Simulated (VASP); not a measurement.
**GeSe in VASP: one cell, several levels of theory**

Aim: gap, levels, forces and stress of GeSe in the rocksalt structure at fixed geometry. Runs: PBE, r2SCAN. This is a trial cell built on a prototype, not taken from a measured structure, and it needn't be the compound's ground state.

Code: VASP 6.6.1. PAW datasets, plane waves. The structure was generated, not taken from experiment, and needn't be the ground state; spin polarisation is off.

### 1 The system as given

The cell comes from an earlier relaxation with r2SCAN in another program.

It is cubic, Fm-3m (No. 225); conventional cell a = 5.622 Å, 22.21 Å³ an atom. Ge has 6 Se at 2.81 Å; Se has 6 Ge at 2.81 Å.

Structure file:

```
CELL_PARAMETERS angstrom
0.00000 2.81089 2.81089
2.81089 0.00000 2.81089
2.81089 2.81089 0.00000
ATOMIC_POSITIONS crystal
Ge 0.00000 0.00000 0.00000
Se 0.50000 0.50000 0.50000
```

### 2 Single point with PBE

INCAR

```
ENCUT = 520.000000
SIGMA = 0.020000
EDIFF = 1.00e-07
GGA = PE
PREC = Accurate
IBRION = -1
ISIF = 2
ISMEAR = -1
NBANDS = 17
NELM = 120
NSW = 0
LASPH = .TRUE.
LCHARG = .TRUE.
LELF = .TRUE.
LWAVE = .FALSE.
LREAL = .FALSE.
```

KPOINTS

```
KPOINTS created by Atomic Simulation Environment
0
Gamma
8 8 8
0 0 0
```

KPOINTS_OPT

```
special points
7
Reciprocal
0.0000000000 0.0000000000 0.0000000000 1
0.5000000000 0.0000000000 0.5000000000 1
0.6250000000 0.2500000000 0.6250000000 1
0.3750000000 0.3750000000 0.7500000000 1
0.5000000000 0.5000000000 0.5000000000 1
0.5000000000 0.2500000000 0.7500000000 1
-0.0182290000 -0.0109860000 0.4907230000 1
```

POSCAR

```
Ge Se
 1.0000000000000000
    -0.0000000000000000    2.8108905654226368    2.8108905654226368
     2.8108905654226368    0.0000000000000000    2.8108905654226368
     2.8108905654226368    2.8108905654226368   -0.0000000000000000
 Ge  Se
   1   1
Cartesian
 -0.0000000000000000 -0.0000000000000000  0.0000000000000000
  2.8108905654226368  2.8108905654226368  2.8108905654226368
```

Potentials: the recommended PBE PAW datasets, 20 valence electrons in the neutral cell.

Run with:

```bash
$ mpirun -np 1 vasp_std
```

Printed to the terminal (iteration lines stand in OSZICAR):

```text
POSCAR found type information on POSCAR GeSe
 POSCAR found :  2 types and       2 ions
 LDA part: xc-table for (Slater+PW92), standard interpolation
 POSCAR, INCAR and KPOINTS ok, starting setup
 FFT: planning ... GRIDC
 FFT: planning ... GRID_SOFT
 FFT: planning ... GRID
 WAVECAR not read
 entering main loop
 Start KPOINTS_OPT (optional k-point list driver)
k-point batch [1-7\7]
```

OSZICAR:

```text
N       E                     dE             d eps       ncg     rms          rms(c)
DAV:   1     0.115832857012E+03    0.11583E+03   -0.10142E+04  1087   0.241E+03
DAV:   2     0.533766612142E+01   -0.11050E+03   -0.10651E+03  1066   0.439E+02
DAV:   3    -0.820700794364E+01   -0.13545E+02   -0.13448E+02  1171   0.100E+02
DAV:   4    -0.852904058690E+01   -0.32203E+00   -0.32175E+00  1207   0.155E+01
DAV:   5    -0.853300207392E+01   -0.39615E-02   -0.39612E-02  1218   0.205E+00    0.311E+00
DAV:   6    -0.843981395496E+01    0.93188E-01   -0.24005E-01  1441   0.317E+00    0.189E+00
DAV:   7    -0.844120496095E+01   -0.13910E-02   -0.44046E-02  1126   0.103E+00    0.888E-01
DAV:   8    -0.844310372169E+01   -0.18988E-02   -0.55606E-03  1296   0.861E-01    0.101E-01
DAV:   9    -0.844301699168E+01    0.86730E-04   -0.77669E-04  1394   0.354E-01    0.364E-02
DAV:  10    -0.844305057711E+01   -0.33585E-04   -0.92708E-05  1178   0.657E-02    0.118E-02
DAV:  11    -0.844305202787E+01   -0.14508E-05   -0.21756E-05  1398   0.638E-02    0.236E-03
DAV:  12    -0.844305210019E+01   -0.72317E-07   -0.14962E-06  1285   0.125E-02    0.180E-03
DAV:  13    -0.844305187703E+01    0.22316E-06   -0.11792E-07  1004   0.497E-03    0.627E-04
DAV:  14    -0.844305181470E+01    0.62333E-07   -0.33988E-08   613   0.112E-03
   1 F= -.84430518E+01 E0= -.84430014E+01  d E =-.100920E-03
       N       E                     dE             ncg
DAV:   1    -0.238572621641E+03   -0.48933E+04      271
DAV:   2    -0.993046235060E+03   -0.75447E+03      254
DAV:   3    -0.108401383965E+04   -0.90968E+02      290
DAV:   4    -0.108633772443E+04   -0.23239E+01      290
DAV:   5    -0.108636609041E+04   -0.28366E-01      321
DAV:   6    -0.108636670224E+04   -0.61182E-03      282
DAV:   7    -0.108636672281E+04   -0.20573E-04      330
DAV:   8    -0.108636672365E+04   -0.83990E-06      264
DAV:   9    -0.108636672368E+04   -0.31204E-07      290
```

The lines after F= are the extra pass for the points of KPOINTS_OPT, at fixed density; their E is not a total energy.

From OUTCAR:

```text
k-points           NKPTS =     29   k-points in BZ     NKDIM =     29   number of bands    NBANDS=     17

   NELECT =      20.0000    total number of electrons

   dimension x,y,z NGX =    30 NGY =   30 NGZ =   30
   dimension x,y,z NGXF=    60 NGYF=   60 NGZF=   60

  energy-cutoff  :      520.00
  volume of cell :       44.42
      direct lattice vectors                 reciprocal lattice vectors
     0.000000000  2.810890565  2.810890565    -0.177879568  0.177879568  0.177879568
     2.810890565  0.000000000  2.810890565     0.177879568 -0.177879568  0.177879568
     2.810890565  2.810890565  0.000000000     0.177879568  0.177879568 -0.177879568

 k-points in reciprocal lattice and weights: KPOINTS created by Atomic Simulation Env
   0.00000000  0.00000000  0.00000000       0.002
   0.12500000  0.00000000  0.00000000       0.016
   0.25000000  0.00000000  0.00000000       0.016
   0.37500000  0.00000000  0.00000000       0.016
   0.50000000  0.00000000  0.00000000       0.008
   0.12500000  0.12500000  0.00000000       0.012
   0.25000000  0.12500000  0.00000000       0.047
   0.37500000  0.12500000  0.00000000       0.047
[... 21 more k-points ...]

 E-fermi :   5.3154

 k-point     1 :       0.0000    0.0000    0.0000
  band No.  band energies     occupation
      1     -19.9351      2.00000
      2     -19.9351      2.00000
      3     -19.9323      2.00000
      4     -19.9323      2.00000
      5     -19.9323      2.00000
      6      -9.6770      2.00000
      7      -0.2787      2.00000
      8       2.9058      2.00000
      9       2.9058      2.00000
     10       2.9058      2.00000
     11       9.2914      0.00000
     12       9.2914      0.00000
     13       9.2914      0.00000
     14      11.2157      0.00000
     15      11.2157      0.00000
     16      11.2157      0.00000
     17      13.5927      0.00000

 k-point     2 :       0.1250    0.0000    0.0000
  band No.  band energies     occupation
      1     -19.9354      2.00000
      2     -19.9354      2.00000
      3     -19.9321      2.00000
      4     -19.9317      2.00000
      5     -19.9317      2.00000
      6      -9.5234      2.00000
      7      -1.0173      2.00000
      8       2.9154      2.00000
      9       2.9154      2.00000
     10       3.3862      2.00000
     11       8.4946      0.00000
     12       8.4946      0.00000
     13       8.5356      0.00000
     14      11.2294      0.00000
     15      11.6311      0.00000
     16      11.6311      0.00000
     17      14.7677      0.00000

 k-point     3 :       0.2500    0.0000    0.0000
  band No.  band energies     occupation
      1     -19.9363      2.00000
      2     -19.9363      2.00000
      3     -19.9318      2.00000
      4     -19.9300      2.00000
      5     -19.9300      2.00000
      6      -9.0934      2.00000
      7      -2.4226      2.00000
      8       2.9680      2.00000
      9       2.9680      2.00000
     10       4.1070      2.00000
     11       7.2147      0.00000
     12       7.2147      0.00000
     13       7.2625      0.00000
     14      11.7561      0.00000
     15      12.7825      0.00000
     16      12.7825      0.00000
     17      17.2322      0.00000

 k-point     4 :       0.3750    0.0000    0.0000
  band No.  band energies     occupation
      1     -19.9374      2.00000
      2     -19.9374      2.00000
      3     -19.9314      2.00000
      4     -19.9283      2.00000
      5     -19.9283      2.00000
      6      -8.5232      2.00000
      7      -3.7152      2.00000
      8       3.0779      2.00000
      9       3.0779      2.00000
     10       4.6910      2.00000
     11       6.1544      0.00000
     12       6.2322      0.00000
     13       6.2322      0.00000
     14      13.1322      0.00000
     15      14.5722      0.00000
     16      14.5722      0.00000
     17      17.5769      0.00000

[... the tables of k-points 5 to 29 left out ...]

  Total        0.3693924      0.3693924      0.3693924     -0.0000000      0.0000000      0.0000000
  in kB       13.3240641     13.3240641     13.3240641     -0.0000000      0.0000000      0.0000000
  external PRESSURE =      13.3240641 kB  Pullay stress =       0.0000000 kB

 POSITION                                       TOTAL-FORCE (eV/Angst)
 -----------------------------------------------------------------------------------
      0.00000      0.00000      0.00000         0.000000     -0.000000      0.000000
      2.81089      2.81089      2.81089        -0.000000      0.000000     -0.000000
 -----------------------------------------------------------------------------------
    total drift:                               -0.000000      0.000000      0.000000

  FREE ENERGIE OF THE ION-ELECTRON SYSTEM (eV)
  ---------------------------------------------------
  free  energy   TOTEN  =        -8.4430518147 eV

  energy  without entropy=       -8.4429508947  energy(sigma->0) =       -8.44300135
```

Wall time 30 s (1 MPI rank of Intel Xeon Platinum 8488C, shared host); peak memory 0.19 GiB.

The levels at the points of KPOINTS_OPT are read from vasprun.xml.

Levels at the named points, in eV from the top of band v (v: the last filled band by count, c: the next):

| point | v−1 | v | c | c+1 |
| --- | --- | --- | --- | --- |
| Γ | -2.37 | -2.37 | 4.01 | 4.01 |
| X | -4.22 | -4.22 | 2.77 | 5.56 |
| U | -3.68 | -3.11 | 3.45 | 3.55 |
| K | -3.68 | -3.11 | 3.45 | 3.55 |
| L | -2.13 | -0.03 | 0.10 | 0.58 |
| W | -5.54 | -0.99 | 1.06 | 5.46 |

With PBE the filled and empty bands touch: the gap is zero within 0.02 eV. Pressure: 1.33 GPa; the forces vanish within 0.01 eV/Å.

The maps below are laid out on this run's own conventional cell (a, b, c = 5.622, 5.622, 5.622 Å).

Density in a lattice plane of the grid's cell (edges 5.62 and 5.62 Å, at 0.000 of the third edge), which holds Ge and Se.

Ten even steps from ' ' (-0.27 e/Å³) to '@' (18.95 e/Å³):
```
##++::..                                  ..::++
::::..                                      ..::
                                                
                                                
                                                
                                                
                                                
                    ..::::::..                  
                  ..::++##++::..                
                  ..==##@@##==..                
                  ..::++##++::..                
                    ..::::::..                  
                                                
                                                
                                                
                                                
                                                
::::..                                      ..::
##++::..                                  ..::++
@@##==..                                  ..==##
```
Columns run along the first of these edges and rows up along the second, over one cell in 24 and 20 even steps from the bottom left corner. Atoms in the plane (fractional): Ge at (0.00, 0.00), Ge at (0.50, 0.50), Se at (0.00, 0.50), Se at (0.50, 1.00).

ELF in the same plane.

Ten even steps from '0' (0.07) to '9' (0.85):
```
323554479997679997445532
345543368999999986334554
555432247899999874223455
443310013678887631001334
554210001245554210001245
887631001334443310013678
999874223455555432247899
999986334554345543368999
679997445532323554479997
468998545533933554589986
679997445532323554479997
999986334554345543368999
999874223455555432247899
887631001334443310013678
554210001245554210001245
443310013678887631001334
555432247899999874223455
345543368999999986334554
323554479997679997445532
933554589986468998545533
```
Columns run along the first of these edges and rows up along the second, over one cell in 24 and 20 even steps from the bottom left corner. Atoms in the plane (fractional): Ge at (0.00, 0.00), Ge at (0.50, 0.50), Se at (0.00, 0.50), Se at (0.50, 1.00).

Both are smooth fields of the valence electrons: close to the nuclei they are not physical.

Maxima of ELF outside the ion cores: 0.86 in the shell around Se, 0.8 Å from Se; 0.53 in the shell around Ge, 0.8 Å from Ge.

### 3 Single point with r2SCAN

INCAR

```
ENCUT = 520.000000
SIGMA = 0.020000
EDIFF = 1.00e-07
ALGO = Normal
METAGGA = R2SCAN
PREC = Accurate
IBRION = -1
ISIF = 2
ISMEAR = -1
NBANDS = 17
NELM = 120
NSW = 0
LASPH = .TRUE.
LCHARG = .FALSE.
LWAVE = .FALSE.
LREAL = .FALSE.
```

KPOINTS is that of step 2.

KPOINTS_OPT is that of step 2.

POSCAR is that of step 2.

Run with:

```bash
$ mpirun -np 1 vasp_std
```

Printed to the terminal (iteration lines stand in OSZICAR):

```text
POSCAR found type information on POSCAR GeSe
 POSCAR found :  2 types and       2 ions
 -----------------------------------------------------------------------------
|                                                                             |
|                                                                             |
|     You enforced a specific xc type in the INCAR file but a different       |
|     I HOPE YOU KNOW WHAT YOU ARE DOING!                                     |
|                                                                             |
 -----------------------------------------------------------------------------

 LDA part: xc-table for (None), standard interpolation
 POSCAR, INCAR and KPOINTS ok, starting setup
 FFT: planning ... GRIDC
 FFT: planning ... GRID_SOFT
 FFT: planning ... GRID
 WAVECAR not read
 entering main loop
 Start KPOINTS_OPT (optional k-point list driver)
k-point batch [1-7\7]
```

OSZICAR:

```text
N       E                     dE             d eps       ncg     rms          rms(c)
DAV:   1     0.965489750753E+02    0.96549E+02   -0.10390E+04  1087   0.248E+03
DAV:   2    -0.168318200181E+02   -0.11338E+03   -0.10929E+03  1066   0.451E+02
DAV:   3    -0.307904622070E+02   -0.13959E+02   -0.13859E+02  1171   0.103E+02
DAV:   4    -0.311212705478E+02   -0.33081E+00   -0.33054E+00  1206   0.160E+01
DAV:   5    -0.311252933014E+02   -0.40228E-02   -0.40225E-02  1200   0.209E+00    0.343E+00
DAV:   6    -0.284494845523E+02    0.26758E+01   -0.52530E-01  1189   0.931E+00    0.235E+00
DAV:   7    -0.284543164531E+02   -0.48319E-02   -0.91083E-02  1264   0.262E+00    0.927E-01
DAV:   8    -0.284580143442E+02   -0.36979E-02   -0.58776E-03  1250   0.867E-01    0.231E-01
DAV:   9    -0.284586105844E+02   -0.59624E-03   -0.75899E-04  1166   0.213E-01    0.860E-02
DAV:  10    -0.284586212731E+02   -0.10689E-04   -0.15618E-04  1404   0.203E-01    0.203E-02
DAV:  11    -0.284586323601E+02   -0.11087E-04   -0.16386E-05  1171   0.427E-02    0.164E-02
DAV:  12    -0.284586305002E+02    0.18599E-05   -0.12029E-05  1334   0.585E-02    0.637E-04
DAV:  13    -0.284586305447E+02   -0.44456E-07   -0.39727E-07  1067   0.566E-03
   1 F= -.28458631E+02 E0= -.28458414E+02  d E =-.432499E-03
       N       E                     dE             ncg
DAV:   1    -0.296819779860E+03   -0.49516E+04      271
DAV:   2    -0.108202820155E+04   -0.78521E+03      254
DAV:   3    -0.117677162773E+04   -0.94743E+02      290
DAV:   4    -0.117920600704E+04   -0.24344E+01      289
DAV:   5    -0.117923671320E+04   -0.30706E-01      304
DAV:   6    -0.117923741736E+04   -0.70416E-03      282
DAV:   7    -0.117923744128E+04   -0.23922E-04      337
DAV:   8    -0.117923744227E+04   -0.99103E-06      281
DAV:   9    -0.117923744231E+04   -0.38310E-07      250
```

From OUTCAR:

```text
k-points           NKPTS =     29   k-points in BZ     NKDIM =     29   number of bands    NBANDS=     17

   NELECT =      20.0000    total number of electrons

   dimension x,y,z NGX =    30 NGY =   30 NGZ =   30
   dimension x,y,z NGXF=    60 NGYF=   60 NGZF=   60

  energy-cutoff  :      520.00
  volume of cell :       44.42
      direct lattice vectors                 reciprocal lattice vectors
     0.000000000  2.810890565  2.810890565    -0.177879568  0.177879568  0.177879568
     2.810890565  0.000000000  2.810890565     0.177879568 -0.177879568  0.177879568
     2.810890565  2.810890565  0.000000000     0.177879568  0.177879568 -0.177879568

 k-points in reciprocal lattice and weights: KPOINTS created by Atomic Simulation Env
   0.00000000  0.00000000  0.00000000       0.002
   0.12500000  0.00000000  0.00000000       0.016
   0.25000000  0.00000000  0.00000000       0.016
   0.37500000  0.00000000  0.00000000       0.016
   0.50000000  0.00000000  0.00000000       0.008
   0.12500000  0.12500000  0.00000000       0.012
   0.25000000  0.12500000  0.00000000       0.047
   0.37500000  0.12500000  0.00000000       0.047
[... 21 more k-points ...]

 E-fermi :   5.3506

 k-point     1 :       0.0000    0.0000    0.0000
  band No.  band energies     occupation
      1     -20.8409      2.00000
      2     -20.8409      2.00000
      3     -20.8343      2.00000
      4     -20.8343      2.00000
      5     -20.8343      2.00000
      6     -10.4895      2.00000
      7      -0.4329      2.00000
      8       2.5425      2.00000
      9       2.5425      2.00000
     10       2.5425      2.00000
     11       9.3755      0.00000
     12       9.3755      0.00000
     13       9.3755      0.00000
     14      11.5294      0.00000
     15      11.5294      0.00000
     16      11.5294      0.00000
     17      13.8685      0.00000

 k-point     2 :       0.1250    0.0000    0.0000
  band No.  band energies     occupation
      1     -20.8413      2.00000
      2     -20.8413      2.00000
      3     -20.8341      2.00000
      4     -20.8337      2.00000
      5     -20.8337      2.00000
      6     -10.3283      2.00000
      7      -1.2871      2.00000
      8       2.5574      2.00000
      9       2.5574      2.00000
     10       3.1399      2.00000
     11       8.5352      0.00000
     12       8.5352      0.00000
     13       8.6408      0.00000
     14      11.5530      0.00000
     15      11.9569      0.00000
     16      11.9569      0.00000
     17      15.1085      0.00000

 k-point     3 :       0.2500    0.0000    0.0000
  band No.  band energies     occupation
      1     -20.8423      2.00000
      2     -20.8422      2.00000
      3     -20.8337      2.00000
      4     -20.8321      2.00000
      5     -20.8321      2.00000
      6      -9.8768      2.00000
      7      -2.8290      2.00000
      8       2.6232      2.00000
      9       2.6232      2.00000
     10       3.9980      2.00000
     11       7.1865      0.00000
     12       7.1865      0.00000
     13       7.3619      0.00000
     14      12.1113      0.00000
     15      13.1484      0.00000
     16      13.1484      0.00000
     17      17.7057      0.00000

 k-point     4 :       0.3750    0.0000    0.0000
  band No.  band energies     occupation
      1     -20.8434      2.00000
      2     -20.8434      2.00000
      3     -20.8334      2.00000
      4     -20.8304      2.00000
      5     -20.8304      2.00000
      6      -9.2773      2.00000
      7      -4.2152      2.00000
      8       2.7472      2.00000
      9       2.7473      2.00000
     10       4.6734      2.00000
     11       6.1527      0.00000
     12       6.1527      0.00000
     13       6.2251      0.00000
     14      13.5515      0.00000
     15      15.0050      0.00000
     16      15.0050      0.00000
     17      18.1641      0.00000

[... the tables of k-points 5 to 29 left out ...]

  Total       -0.0335039     -0.0335039     -0.0335039      0.0000000     -0.0000000      0.0000000
  in kB       -1.2084938     -1.2084938     -1.2084938      0.0000000     -0.0000000      0.0000000
  external PRESSURE =      -1.2084938 kB  Pullay stress =       0.0000000 kB

 POSITION                                       TOTAL-FORCE (eV/Angst)
 -----------------------------------------------------------------------------------
      0.00000      0.00000      0.00000         0.000000      0.000000     -0.000000
      2.81089      2.81089      2.81089        -0.000000     -0.000000      0.000000
 -----------------------------------------------------------------------------------
    total drift:                               -0.000000      0.000000      0.000000

  FREE ENERGIE OF THE ION-ELECTRON SYSTEM (eV)
  ---------------------------------------------------
  free  energy   TOTEN  =       -28.4586305447 eV

  energy  without entropy=      -28.4581980459  energy(sigma->0) =      -28.45841430
```

It took 81 s on 1 MPI rank of Intel Xeon Platinum 8488C, shared host; peak memory 0.18 GiB.

The levels at the points of KPOINTS_OPT are read from vasprun.xml.

Band energies at the special points (eV, zero at the top of v, the last band that the electrons fill by count):

| point | v−1 | v | c | c+1 |
| --- | --- | --- | --- | --- |
| Γ | -2.81 | -2.81 | 4.03 | 4.03 |
| X | -4.69 | -4.69 | 2.93 | 5.66 |
| U | -4.12 | -3.43 | 3.40 | 3.63 |
| K | -4.12 | -3.43 | 3.40 | 3.63 |
| L | -2.52 | 0.00 | 0.00 | 0.41 |
| W | -6.01 | -1.29 | 0.96 | 5.64 |

r2SCAN leaves no gap to speak of (0.004 eV). Pressure: -0.12 GPa; the forces vanish within 0.01 eV/Å.

### 4 Summary

| level | gap (eV) | pressure (GPa) |
| --- | --- | --- |
| PBE | 0.00 | 1.33 |
| r2SCAN | 0.00 | -0.12 |

No gap over 0.02 eV opens at any of these levels. The pressure is highest with PBE (1.3 GPa) and lowest with r2SCAN (-0.1 GPa), which orders the cells that they would relax to.
